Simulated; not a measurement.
# Calculated 33S nuclear quadrupole resonance for Tl3PS4

Cell: a COD entry, its atoms then relaxed with PBE in this cell.

```cif
data_Tl3PS4
_symmetry_space_group_name_H-M 'Pnma'
_symmetry_Int_Tables_number 62
_cell_length_a 8.7330
_cell_length_b 10.8490
_cell_length_c 8.9590
_cell_angle_alpha 90.000
_cell_angle_beta 90.000
_cell_angle_gamma 90.000
loop_
_atom_site_label
_atom_site_type_symbol
_atom_site_symmetry_multiplicity
_atom_site_Wyckoff_symbol
_atom_site_fract_x
_atom_site_fract_y
_atom_site_fract_z
Tl1 Tl 8 d 0.5576 0.0483 0.1967
Tl9 Tl 4 c 0.3808 0.2500 0.6109
P P 4 c 0.2770 0.2500 0.0271
S17 S 8 d 0.1596 0.0942 0.9648
S25 S 4 c 0.3003 0.2500 0.2579
S29 S 4 c 0.4938 0.2500 0.9367
```

One atom of each set is listed.

The numbers come from a DFT calculation (r2SCAN, plane waves and PAW, scalar-relativistic, 500 eV cutoff, Γ-centred 3×3×3 k-points, Fermi–Dirac smearing 0.02 eV).

33S: I = 3/2, Q = -69.40 mb (year-2017 value). Static lattice, zero field.

Task: Predict the zero-field 33S lines of each site.

Result: For I = 3/2 there is one line, ν = (|C_Q|/2)(1 + η²/3)^½.

```csv
site,atoms,V_zz (10²¹ V/m²),C_Q (MHz),η,line frequencies (MHz)
S17,8,17.14,-28.8,0.13,14.4
S25,4,17.04,-28.6,0.01,14.3
S29,4,16.83,-28.2,0.10,14.1
```

At S17, S25 and S29 V_zz points along its bond to P (within 1°) in each case.

The largest force is 0.3 eV/Å, so the atoms aren't at the calculated equilibrium and relaxing them would move these values.

Timing: the run behind this (32 atoms in its input) needed 2.3 min on one thread of Intel Xeon 6975P-C (Granite Rapids). The command was `dft run input.yaml --threads 1 --pin off --max-ram 3072MiB --backend cpu --events-out ev --progress --plain --runs-dir out`. The host was shared with other jobs. The program was a development build.
